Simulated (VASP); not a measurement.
Crystal: DyTe.

```
Dy Te
1.0
     0.00000    3.04600    3.04600
     3.04600    0.00000    3.04600
     3.04600    3.04600    0.00000
Dy Te
1 1
Cartesian
  3.0460 3.0460 3.0460
  0.0000 0.0000 0.0000
```

The cell comes from a database or a generator and needn't be the stable form of this composition.

Base run:

| Quantity | Value |
| --- | --- |
| Program | VASP 6.6.1 |
| Functional | PBE |
| Potentials or basis | VASP PAW PBE potentials, release 64 (Dy, Te) |
| Cutoff | 520 eV |
| k mesh | 5 × 5 × 5 |
| Occupations | gaussian, width 0.05 eV |
| Spin | collinear spin, zero start |
| Starting moments | [0.0, 0.0] μB |
| Hubbard terms | Dy f U = 2 eV |

Its results: band gap on the k mesh none (metal or under the smearing width); pressure 5.8 GPa; net moment 0.00 μB per cell.

The run is repeated on the same cell with these changes: spin from collinear spin, zero start to collinear spin, ferromagnetic start; moments at the start from [0.0, 0.0] to [5.0, 0.0]. What comes out?

Band gap on the k mesh none (metal or under the smearing width); pressure 5.7 GPa; net moment 4.38 μB per cell; site moments Dy +4.34; Te -0.02 μB.

Caveats: the magnetic or orbital state may not be the lowest; spin-orbit coupling is left out, which moves the levels of the heavy elements.

Time and hardware: of two timed runs behind this (PBE+U single point; inputs of 2 atoms), the shorter took 37 s of wall time and the longer 46 s, on one MPI rank of Intel Xeon Platinum 8488C (Sapphire Rapids). Launch command: `mpirun -np 1 vasp_std > vasp.out`. The hosts were shared with other jobs.
